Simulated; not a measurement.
This guess for Al5BSb6 is about to be relaxed.

```
Al B Sb
1.0
     3.97460    0.00000    0.00000
     0.00000    3.97460    0.00000
     0.00000    0.00000   16.86280
Al B Sb
5 1 6
Cartesian
  0.0000 0.0000 14.0523
  1.9873 1.9873 0.0000
  0.0000 0.0000 2.8105
  1.9873 1.9873 5.6209
  1.9873 1.9873 11.2419
  0.0000 0.0000 8.4314
  1.9873 0.0000 15.4576
  0.0000 1.9873 1.4052
  1.9873 0.0000 4.2157
  0.0000 1.9873 7.0262
  1.9873 0.0000 9.8366
  0.0000 1.9873 12.6471
```

Theory: DFT PBE, scalar-relativistic, plane waves, PAW. Cutoff 420 eV, Gaussian smearing, Γ-centred meshes. Cell and atoms relax first on a coarse mesh and then on a converged one. In between, the cell is made exact in the group found at 0.06 Å. The steps can't lower the symmetry of their start. No spin polarisation.

A guess keeps its type if space group and coordination stay and the shape of the cell changes little (axis ratios within about 15 %, angles within 6°); the volume may change.

**Question.** Does this structure survive the relaxation?

**Answer.** It keeps its type. The symmetry stays P-4m2 (No. 115). The volume per atom grows by 26.4 %, from 22.2 to 28.1 Å³. The shortest distance goes from 2.43 Å (Al–Sb and B–Sb) to 2.46 Å (B–Sb). The ratio c/a of the conventional cell changes by a factor of 1.02. Counting neighbours within 15 % of an atom's shortest distance, the start has Al 4, B 4, Sb 4 and the end Al 4, B 4, Sb 4.

The zero of energy is the elements' standard structures at the same level; no fitted shifts are applied.

**Question.** At what energy does it end?

**Answer.** +0.007 eV/atom. The formation energy is too near zero to say whether this cell lies below the elements.

The last run used an 8×8×2 mesh (in the run's order of axes) for its 12-atom cell and Gaussian smearing of 0.01 eV. These runs have no spin–orbit coupling, which can matter for Sb. A structure relaxed within its symmetry needn't be a true minimum. Another cell of Al5BSb6 relaxed alike, in P31m, lies 33 meV/atom lower, so this cell isn't the stable form at this level.

Wall-clock times with 12 atoms in the input, where recorded: PBE single point, 21 s; PBE cell relaxation (3 runs), 2.9 to 14 min each. They ran on one thread of Intel Xeon at 2.5 GHz (Skylake/Cascade Lake). Launch command: `dft run input.yaml --threads 1 --pin off --max-ram 2560MiB --backend cpu --events-out ev --progress --plain --runs-dir out`. This isn't a like-for-like benchmark. The hosts were shared with other jobs. The program was a development build.
